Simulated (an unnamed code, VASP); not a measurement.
# One calculation of Fe, two programs

```
Fe
1.0
     0.00000    1.80479    1.80479
     1.80479    0.00000    1.80479
     1.80479    1.80479    0.00000
Fe
1
Direct
  0.00000 0.00000 0.00000
```

Alike in both runs: task single point; functional RPBE; k mesh 17 × 17 × 17; occupations fermi-dirac, width 0.1 eV; no spin polarisation.

```csv
,VASP,unnamed code
version,VASP 6.6.1,unnamed code
potentials or method,"VASP PAW PBE potentials, release 64 (Fe)","plane waves (420 eV) with PAW, scalar-relativistic"
plane-wave cutoff (eV),520,420
valence electrons in the cell,8,16
```

|  | VASP | unnamed code | unnamed code less VASP |
| --- | --- | --- | --- |
| pressure (GPa) | -22.9 | -22.9 | -0.04 |

The functional is the same, so the differences come from potentials, cutoffs and numerics. The two sets of potentials don't hold the same shells in valence.

Caveats: so large a pressure means that the cell lies far from this level's equilibrium, or that cutoff or potentials fall short (VASP); the potentials were made for another functional, which shifts forces and pressure (VASP); the run has no spin polarisation. Spin polarisation is off, so any magnetic state and its effect on volume and gap are missing.

How long it took:

|  | VASP | unnamed code |
| --- | --- | --- |
| wall time | not given | 0.96 s |
| run on | 1 core | 2 threads |
| processor | AMD EPYC 7R13 | Arm Neoverse V1 |
| launch command | `mpirun -np 1 vasp_std > vasp.out` | not recorded |

Each run was timed once on a host shared with other jobs, which can slow it. A time includes anything else that the run computed. The unnamed code was a development build. These times show the scale of the cost.
